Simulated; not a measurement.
AlGaN₂ as one 8-atom ordering (I-42d) on the zincblende lattice at its r2SCAN geometry, run in a plane-wave code at 3 levels of theory. These are computed values for a non-magnetic cell that may be hypothetical; none is a measurement.

The PBE+SOC input:
```yaml
crystal:
  lattice:
    - [-2.2157487526, 2.2157487526, 4.4355240944]
    - [2.2157487526, -2.2157487526, 4.4355240944]
    - [2.2157487526, 2.2157487526, -4.4355240944]
  atoms:
    - { symbol: Al, position: [0.0, 0.0, 0.0] }
    - { symbol: "N", position: [0.375, 0.3624155445, 0.4874155445] }
    - { symbol: Al, position: [0.75, 0.25, 0.5] }
    - { symbol: "N", position: [0.1124155445, 0.625, -0.0125844555] }
    - { symbol: Ga, position: [0.5, 0.5, 0.0] }
    - { symbol: "N", position: [0.875, 0.8875844555, 0.5125844555] }
    - { symbol: Ga, position: [0.25, 0.75, 0.5] }
    - { symbol: "N", position: [0.6375844555, 0.125, 0.0125844555] }
kpoints:
  mp_grid: { grid: [8, 8, 8] }
  band_path:
    path:
      - [0.0, 0.0, 0.0]
      - [0.0, 0.0, 0.5]
      - [0.25, 0.25, 0.25]
      - [0.0, 0.5, 0.0]
      - [0.5, 0.5, -0.5]
      - [0.3123865759, 0.6876134241, -0.3123865759]
      - [-0.3123865759, 0.3123865759, 0.3123865759]
      - [-0.1247731519, 0.1247731519, 0.5]
      - [0.5, 0.5, -0.1247731519]
    npoints: 1
hamiltonian:
  xc: pbe
scf:
  occupations: { method: fixed }
  n_extra_bands: 12
magnetization:
  noncollinear: true
  spin_orbit: true
output:
  forces: true
  stress: true
  eigenvalues: true
```

Main results, then, where recorded, the levels near the gap in eV from the Fermi energy (columns number the bands from 0), one row a point of the path (Γ, X, P, N, M, S, S₀, R, G):
```
Crystal: 8 atoms, lattice volume = 87.106 Å³
Symmetry: 8 space group operations + 8 with time reversal
Magnetic group: BNS 122.334 (UNI 994)
```
```
Basis set: ecut = 420 eV, 1679 PW (Γ)
Bands: 64, of which v1, the nominal top of the filled ones, is band 52 counted from 1 (51 counted from 0)
k-points: 59 of 512 (time reversal used)
Free energy (F): -10184.362477 eV
Fermi energy:    8.402469 eV
--- Forces (eV/Å), atoms counted from 1 ---
  atom   1  Al      0.00000      0.00000      0.00000
  atom   2  N     -0.08362      0.00000      0.00000
  atom   3  Al      0.00000      0.00000      0.00000
  atom   4  N       0.00000    -0.08362      0.00000
  atom   5  Ga      0.00000      0.00000      0.00000
  atom   6  N       0.08362      0.00000      0.00000
  atom   7  Ga      0.00000      0.00000      0.00000
  atom   8  N       0.00000      0.08362      0.00000
--- Stress (GPa, compression-positive) ---
        5.418263       0.000000       0.000000
        0.000000       5.418263       0.000000
        0.000000       0.000000       5.443642
  P = ⅓ Tr σ = 5.4267 GPa (54.267 kbar)
```
```tsv
band_46	band_47	band_48	band_49	band_50	band_51	band_52	band_53	band_54	band_55	band_56	band_57
-0.044	-0.044	-0.031	-0.031	0.000	0.000	2.909	2.909	3.366	3.366	6.206	6.206
-0.689	-0.689	-0.579	-0.579	-0.573	-0.573	5.675	5.675	5.676	5.676	7.594	7.594
-0.817	-0.816	-0.615	-0.602	-0.595	-0.595	5.968	5.968	5.970	5.970	7.493	7.509
-1.701	-1.701	-0.950	-0.950	-0.693	-0.693	5.997	5.997	6.047	6.047	6.482	6.482
-1.289	-1.289	-1.200	-1.200	-1.200	-1.200	3.463	3.463	3.463	3.463	5.171	5.171
-1.633	-1.619	-0.714	-0.703	-0.657	-0.642	4.853	4.853	5.640	5.640	6.617	6.624
-1.633	-1.619	-0.714	-0.703	-0.657	-0.642	4.853	4.853	5.640	5.640	6.617	6.624
-0.823	-0.823	-0.750	-0.750	-0.738	-0.738	5.840	5.840	5.847	5.847	6.866	6.866
-0.823	-0.823	-0.750	-0.750	-0.738	-0.738	5.840	5.840	5.847	5.847	6.866	6.866
```

With PBE+SOC the gap is 2.91 eV and direct, at Γ.

r2SCAN. Against the first input these blocks differ (the band path and keys that only write files left aside):
```yaml
hamiltonian:
  xc: r2scan
scf:
  occupations: { method: fixed }
  n_extra_bands: 6
```
(magnetization left out)

```
Basis set: ecut = 500 eV, 2213 PW (Γ)
Bands: 32, of which v1, the nominal top of the filled ones, is band 26 counted from 1 (25 counted from 0)
k-points: 59 of 512 (time reversal used)
Free energy (F): -10209.632581 eV
Fermi energy:    8.126441 eV
--- Forces (eV/Å), atoms counted from 1 ---
  atom   1  Al      0.00000      0.00000      0.00000
  atom   2  N     -0.00009      0.00000      0.00000
  atom   3  Al      0.00000      0.00000      0.00000
  atom   4  N       0.00000    -0.00009      0.00000
  atom   5  Ga      0.00000      0.00000      0.00000
  atom   6  N       0.00009      0.00000      0.00000
  atom   7  Ga      0.00000      0.00000      0.00000
  atom   8  N       0.00000      0.00009      0.00000
--- Stress (GPa, compression-positive) ---
       -0.002147       0.000000       0.000000
        0.000000      -0.002147       0.000000
        0.000000       0.000000      -0.002126
  P = ⅓ Tr σ = -0.0021 GPa (-0.021 kbar)
```
```tsv
band_23	band_24	band_25	band_26	band_27	band_28
-0.035	-0.035	0.000	3.433	3.883	6.801
-0.711	-0.581	-0.581	6.311	6.311	8.298
-0.840	-0.611	-0.611	6.597	6.597	8.236
-1.720	-0.979	-0.693	6.618	6.662	7.108
-1.311	-1.226	-1.226	3.979	3.979	5.750
-1.664	-0.719	-0.659	5.421	6.210	7.271
-1.664	-0.719	-0.659	5.421	6.210	7.271
-0.841	-0.760	-0.760	6.477	6.477	7.525
-0.841	-0.760	-0.760	6.477	6.477	7.525
```

With r2SCAN the gap is 3.43 eV and direct, at Γ. The mean stress is close to zero (0.00 GPa).

PBE0. Against the first input these blocks differ (the band path and keys that only write files left aside):
```yaml
kpoints:
  mp_grid: { grid: [6, 6, 6] }
hamiltonian:
  xc: pbe0
scf:
  occupations: { method: fixed }
  n_extra_bands: 6
```
(magnetization left out)

```
Basis set: ecut = 420 eV, 1679 PW (Γ)
Bands: 32, of which v1, the nominal top of the filled ones, is band 26 counted from 1 (25 counted from 0)
k-points: 30 of 216 (time reversal used)
Exchange kernel: α = 0.2500, full range, Wigner–Seitz truncation, v(0) = 24436.0234 eV·Å³, q-mesh 6×6×6
hybrid outer 1: dexx = +3.127e-2 eV, tail = 8.15e-5 eV
hybrid outer 2: dexx = +1.464e-6 eV, tail = 4.89e-8 eV, Δε = 3.37e-3 eV, ΔF = 2.27e-4 eV/Å
Free energy (F): -10186.794404 eV
Fermi energy:    7.135020 eV
--- Forces (eV/Å), atoms counted from 1 ---
  atom   1  Al      0.00000      0.00000      0.00000
  atom   2  N       0.02173      0.00000      0.00000
  atom   3  Al      0.00000      0.00000      0.00000
  atom   4  N       0.00000      0.02173      0.00000
  atom   5  Ga      0.00000      0.00000      0.00000
  atom   6  N     -0.02173      0.00000      0.00000
  atom   7  Ga      0.00000      0.00000      0.00000
  atom   8  N       0.00000    -0.02173      0.00000
--- Stress (GPa, compression-positive) ---
       -0.454544       0.000000       0.000000
        0.000000      -0.454544       0.000000
        0.000000       0.000000      -0.454503
  P = ⅓ Tr σ = -0.4545 GPa (-4.545 kbar)
```
```tsv
band_23	band_24	band_25	band_26	band_27	band_28
-0.035	-0.035	0.000	4.932	5.259	8.310
-0.752	-0.608	-0.608	7.938	7.938	9.859
-0.886	-0.649	-0.649	8.283	8.283	9.776
-1.826	-1.054	-0.729	8.224	8.279	8.618
-1.389	-1.298	-1.298	5.355	5.355	7.304
-1.768	-0.761	-0.695	6.886	7.694	8.973
-1.768	-0.761	-0.695	6.886	7.694	8.973
-0.886	-0.807	-0.807	8.113	8.113	9.058
-0.886	-0.807	-0.807	8.113	8.113	9.058
```

The PBE0 gap is direct at Γ: 4.93 eV. The mean stress, -0.5 GPa, is small, and the program warns that its thresholds are loose for a hybrid's stress.

Small level splittings and stresses of the hybrids carry the error of their coarser meshes.

Totals of different functionals, or with and without spin-orbit coupling, can't be compared.

Only the levels marked +SOC include spin-orbit coupling.

Timing: 6 timed runs behind this (inputs of 8 atoms) took 10 to 81 s of wall time each (median 37 s), on 2 threads of AMD EPYC 7R13 (Zen 3), plus one NVIDIA H100 GPU for 2 of the runs. Among them: PBE band structure, 11 s on 2 threads; r2SCAN single point, 17 s on 2 threads; PBE relaxation, 56 s on 2 threads; r2SCAN relaxation, 67 s on 2 threads; PBE0 single point, 81 s on one NVIDIA H100 GPU, with 2 threads. Each time covers all that its run computed. The hosts were shared, so the times are rough. The program was a development build.
